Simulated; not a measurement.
**PIr, all-electron reference calculation**

System: model PIr in the zinc-blende structure, strained and with atoms displaced, one atom being moved towards a neighbour.

Theory: DFT, PBE, all-electron PAW datasets generated for the cell (no frozen core), scalar-relativistic valence, Dirac core shells, point nucleus (development build). Sampling: 3×3×3 Γ-centred mesh with 0.15 eV Fermi–Dirac smearing (a coarse mesh, not converged over the zone). In metals such a mesh can move stress, forces and moments by their own size. The run is spin-unpolarised. Labels count atoms in the order given.

```
Ir P
1.0
    -2.63173   -0.12253    2.65528
     0.06427    2.61811    2.59702
    -2.49727    2.54190    0.01194
Ir P
1 1
Direct
  0.28394 0.13656 0.59103
  0.45251 0.41512 0.84376
```

| atom | Fx (eV/Å) | Fy (eV/Å) | Fz (eV/Å) |
| --- | --- | --- | --- |
| Ir1 | 2.165 | -0.363 | -2.730 |
| P2 | -2.165 | 0.363 | 2.730 |

Stress tensor (GPa, compression positive):
```
 12.19 -15.09   3.43
-15.09  19.28  19.02
  3.43  19.02  17.77
```

```
Pressure      : 16.41 GPa
Largest force : 3.503 eV/Å
```
